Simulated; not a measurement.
**Energy ranking of Cu5Mo structures**

All numbers below come from DFT PBE, scalar-relativistic, plane waves, PAW. All cells share a 420 eV cutoff and Γ-centred k meshes spaced at most about 0.3 Å⁻¹ (about 0.25 or finer for metals, 2π included). Spin is collinear in cells that carry moments; the others ran without spin or lost their moments.

Energies over the elements count from the elements' standard structures at the same level, with no fitted energy shifts.

Temperature and zero-point effects are left out. The comparison covers the computed candidates alone. For metals, differences of a few meV/atom aren't resolved. Another magnetic order may lie lower.

Invented guesses were relaxed alike, and ends that match in structure, energy and magnetic state were merged. ΔE counts from the first row. Coordination counts all near atoms (those within 1.25 times the shortest distance at each site; a plus sign parts nearer from farther groups; a slash parts the counts of unlike sites). The ends were matched against large subsets of the Crystallography Open Database and the Materials Project, so a missing match doesn't prove that a structure is unreported.

```
#                         reached from     type and space group  atoms  Å³/atom       coordination  ΔE (meV/atom)  gap on mesh (eV)           moments  in databases
1  a cell proposed by chemical analogy         P4/nmm (No. 129)     12     12.6       Cu 12, Mo 12              0              0.00              none      no match
2                  Hf5Pb type (P4/mmm)         P4/mmm (No. 123)      6     12.6       Cu 12, Mo 12             18              0.00              none      no match
3  a cell proposed by chemical analogy          P-3m1 (No. 164)     12     12.9       Cu 12, Mo 12             45              0.00              none      no match
4  a cell proposed by chemical analogy          P-3m1 (No. 164)      6     12.8       Cu 12, Mo 12             65              0.00              none      no match
5                   Ca5Mg type (P-6m2)          P-6m2 (No. 187)      6     12.8       Cu 12, Mo 12             70              0.00              none      no match
6                          random cell         P6/mmm (No. 191)      6     12.8    Cu 11/14, Mo 14            216              0.00              none      no match
7                   DyCu5 type (F-43m)          F-43m (No. 216)      6     12.9   Cu 6+6/16, Mo 16            256              0.00  parallel, 1.4 μB      no match
8                  LuNi5 type (P6/mmm)  CaCu5, P6/mmm (No. 191)      6     13.2  Cu 8/6+6, Mo 6+12            351              0.00              none      no match
9                          random cell          F-43m (No. 216)      6     24.0      Cu 4, Mo 12+6           1475              0.00  parallel, 3.9 μB      no match
```

The lowest: Space group P4/nmm (No. 129), tetragonal, a = 2.607 Å, c = 22.317 Å. Around Cu on its first site lie 12 Cu at 2.55–2.61 Å; Cu on its second site is surrounded by 12 Cu at 2.55–2.61 Å; Cu on its third site is surrounded by 12 Cu at 2.56–2.61 Å; Cu on its fourth site is surrounded by 8 Cu at 2.57–2.61 Å and 4 Mo at 2.73 Å; Mo is surrounded by 4 Mo at 2.61 Å, 4 Cu at 2.73 Å and 4 Mo at 2.97 Å; 1 more site not described. Its energy over the elements is +0.07 eV/atom. It can't be a ground state, since the elements alone are lower. An observed structure of this formula, if there is one, may be missing.

```
Cu Mo
1.0
     2.60703    0.00000    0.00000
     0.00000    2.60703    0.00000
     0.00000    0.00000   22.31711
Cu Mo
10 2
Direct
  0.50000 0.00000 0.69828
  0.00000 0.50000 0.61904
  0.50000 0.00000 0.53967
  0.50000 0.00000 0.85756
  0.00000 0.50000 0.77755
  0.00000 0.50000 0.14244
  0.50000 0.00000 0.22245
  0.00000 0.50000 0.30172
  0.50000 0.00000 0.38095
  0.00000 0.50000 0.46033
  0.00000 0.50000 0.94782
  0.50000 0.00000 0.05218
```

The second: Space group P4/mmm (No. 123), tetragonal, a = 2.586 Å, c = 11.310 Å. Cu on a site of symmetry 4mm is surrounded by 12 Cu at 2.56–2.59 Å; Cu on a second site of symmetry 4mm is surrounded by 8 Cu at 2.58–2.59 Å and 4 Mo at 2.75 Å; Cu on a site of symmetry 4/mmm has 12 Cu at 2.56–2.59 Å; Mo is surrounded by 4 Mo at 2.59 Å and 8 Cu at 2.75 Å. Counting all near atoms, the first and the second both have Cu 12, Mo 12. Cells relaxed within their symmetry can be saddle points.

```yaml
crystal:
  lattice:
    - [2.58629, 0.00000, 0.00000]
    - [0.00000, 2.58629, 0.00000]
    - [0.00000, 0.00000, 11.31032]
  atoms:
    - { symbol: Cu, position: [0.50000, 0.50000, 0.34158] }
    - { symbol: Cu, position: [0.50000, 0.50000, 0.65842] }
    - { symbol: Cu, position: [0.00000, 0.00000, 0.18129] }
    - { symbol: Cu, position: [0.00000, 0.00000, 0.81871] }
    - { symbol: Cu, position: [0.00000, 0.00000, 0.50000] }
    - { symbol: Mo, position: [0.50000, 0.50000, 0.00000] }
```

Some structure types and database cells were kept out of the candidates from the start, so a known form may be missing.
